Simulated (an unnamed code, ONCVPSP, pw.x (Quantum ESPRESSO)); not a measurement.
Sm (Z = 62): does the ONCV potential hold in the solid?

```json
{"Element": "Sm", "Generator": "ONCVPSP 4.0.1.1 (patched build)", "Type": "optimised norm-conserving Vanderbilt (ONCV)", "Functional": "PBEsol", "Relativity": "scalar-relativistic", "Frozen core": "[Kr] 4d10", "Valence charge": "16", "Reference configuration": "4f5.5 5s2 5p6 5d0.5 6s2", "Partial waves": "5s+6s: rc 2.15 bohr, ncon 5, nbas 9, qcut 6.3 1/bohr, 2 projectors; 5p: rc 2.10 bohr, ncon 5, nbas 9, qcut 8.3 1/bohr, 1 projector; 5d: rc 2.25 bohr, ncon 5, nbas 8, qcut 4.2 1/bohr, 1 projector; 4f: rc 1.45 bohr, ncon 4, nbas 8, qcut 10.9 1/bohr, 1 projector", "Local potential": "polynomial inside 1.45 bohr (lpopt 5, dvloc0 0 Ha)", "Core correction": "Teter function, fcfact 5.5, rcfact 1.45"}
```

Atomic tests: cutoffs needed: 55 Ha and 70 Ha (the cutoffs (Ha) at which the residual kinetic energy of the hardest occupied pseudo-wave falls to 1 and 0.1 mHa per electron); ghost test: no bound ghost flagged; GHOST(+) flagged for s at 77.6 eV; configuration tests: tests left out (the all-electron energies of this program are off by 10 to 40 meV for near-neutral 4f atoms).

Crystal test: diamond Sm in pw.x 7.5, no spin, 9³ k-points, Fermi–Dirac smearing 0.01 Ry, cutoffs 165/660 Ry. The reference is all-electron LAPW (unnamed code) with the same functional, mesh and smearing; V0 and B0 come from Birch–Murnaghan fits to the pressures at five volumes. Errors are pseudo minus all-electron; Δ is the rms difference of the E(V) curves that follow from these fits, minima aligned, over ±6 % about the mean V0. Mesh and smearing are coarse, so the numbers serve the comparison and aren't converged zero-temperature values; the lattice is a test structure that the element need not adopt. Spin polarisation and strong correlation are left out, which matters for this element.

All-electron: a0 = 5.433 Å (V0 = 20.04 Å³/atom), B0 = 137.8 GPa.

Problem. How far does the potential miss the all-electron equation of state?

Solution. mean pressure error (GPa): -0.99; a0 (Å): 5.419; a0 error (%): -0.25; B0 error (%): +0.7; Δ (meV/atom): 4.4. Atomic configuration tests: tests left out (the all-electron energies of this program are off by 10 to 40 meV for near-neutral 4f atoms).

```json
{"V (Å³/atom)": "19.041", "P all-electron (GPa)": "8.15", "P pseudo (GPa)": "6.92"}
{"V (Å³/atom)": "19.542", "P all-electron (GPa)": "3.74", "P pseudo (GPa)": "2.60"}
{"V (Å³/atom)": "20.043", "P all-electron (GPa)": "-0.01", "P pseudo (GPa)": "-1.02"}
{"V (Å³/atom)": "20.544", "P all-electron (GPa)": "-3.19", "P pseudo (GPa)": "-4.05"}
{"V (Å³/atom)": "21.045", "P all-electron (GPa)": "-5.86", "P pseudo (GPa)": "-6.59"}
```

Problem. At the middle volume, how do free energy and pressure move when the wave cutoff is lowered (ecutrho kept at four times it)?

Solution.

| cutoff (Ry) | shift of F (meV/atom) | shift of P (GPa) |
| --- | --- | --- |
| 74 | +23733.3 | -884.40 |
| 99 | +948.1 | -86.17 |
| 132 | +5.5 | -0.11 |

Input at the middle volume:

```
&control
  calculation='scf', prefix='x', pseudo_dir='./', outdir='./tmp', tstress=.true., disk_io='none'
/
&system
  ibrav=0, nat=2, ntyp=1, ecutwfc=165, ecutrho=660, nbnd=26,
  occupations='smearing', smearing='fd', degauss=0.01
/
&electrons
  conv_thr=1e-09, mixing_beta=0.4, electron_maxstep=70
/
ATOMIC_SPECIES
Sm 1.0 Sm.UPF
CELL_PARAMETERS angstrom
  0.00000000 2.71636156 2.71636156
  2.71636156 0.00000000 2.71636156
  2.71636156 2.71636156 0.00000000
ATOMIC_POSITIONS crystal
Sm 0.0000 0.0000 0.0000
Sm 0.2500 0.2500 0.2500
K_POINTS automatic
9 9 9 0 0 0
```

```bash
pw.x < Sm.scf.in > Sm.scf.out
```

Lines of the output:

```
Message from routine setup:
     using ibrav=0 with symmetry is DISCOURAGED, use correct ibrav instead
     lattice parameter (alat)  =       7.2594  a.u.
     unit-cell volume          =     270.5137 (a.u.)^3
     number of electrons       =        32.00
     number of Kohn-Sham states=           26
     kinetic-energy cutoff     =     165.0000  Ry
     charge density cutoff     =     660.0000  Ry
     scf convergence threshold =      1.0E-09
     Exchange-correlation= PBESOL
     number of k points=    35  Fermi-Dirac smearing, width (Ry)=  0.0100
     iteration #  1     ecut=   165.00 Ry     beta= 0.40
     total energy              =    -360.82163931 Ry
     estimated scf accuracy    <       1.19799934 Ry
     iteration #  2     ecut=   165.00 Ry     beta= 0.40
     total energy              =    -360.80991985 Ry
     estimated scf accuracy    <       3.16449837 Ry
     iteration #  3     ecut=   165.00 Ry     beta= 0.40
     total energy              =    -361.21312246 Ry
     estimated scf accuracy    <       0.06117001 Ry
     iteration #  4     ecut=   165.00 Ry     beta= 0.40
     total energy              =    -361.22360537 Ry
     estimated scf accuracy    <       0.00065526 Ry
     iteration #  5     ecut=   165.00 Ry     beta= 0.40
     total energy              =    -361.22398097 Ry
     estimated scf accuracy    <       0.00016662 Ry
     iteration #  6     ecut=   165.00 Ry     beta= 0.40
     total energy              =    -361.22398668 Ry
     estimated scf accuracy    <       0.00009421 Ry
     iteration #  7     ecut=   165.00 Ry     beta= 0.40
     total energy              =    -361.22400284 Ry
     estimated scf accuracy    <       0.00000729 Ry
     iteration #  8     ecut=   165.00 Ry     beta= 0.40
     total energy              =    -361.22400389 Ry
     estimated scf accuracy    <       0.00000007 Ry
     iteration #  9     ecut=   165.00 Ry     beta= 0.40
     total energy              =    -361.22400393 Ry
     estimated scf accuracy    <       0.00000002 Ry
     iteration # 10     ecut=   165.00 Ry     beta= 0.40
     total energy              =    -361.22400393 Ry
     estimated scf accuracy    <          2.5E-09 Ry
     iteration # 11     ecut=   165.00 Ry     beta= 0.40
     the Fermi energy is    19.5982 ev
!    total energy              =    -361.22400393 Ry
     estimated scf accuracy    <          1.6E-10 Ry
     smearing contrib. (-TS)   =      -0.04478323 Ry
     The total energy is F=E-TS. E is the sum of the following terms:
     one-electron contribution =     -74.14435930 Ry
     hartree contribution      =      74.26978769 Ry
     xc contribution           =     -92.65627529 Ry
     ewald contribution        =    -268.64837381 Ry
     convergence has been achieved in  11 iterations
          total   stress  (Ry/bohr**3)                   (kbar)     P=      -10.25
     Message from routine punch:
     Nothing written, as per user request (disk_io='none')
```

The run at the middle volume (35 k-points, 11 iterations) took about 81 s on one core of a shared host (Intel(R) Xeon(R) 6975P-C, 192 threads, 378 GiB, load 65).
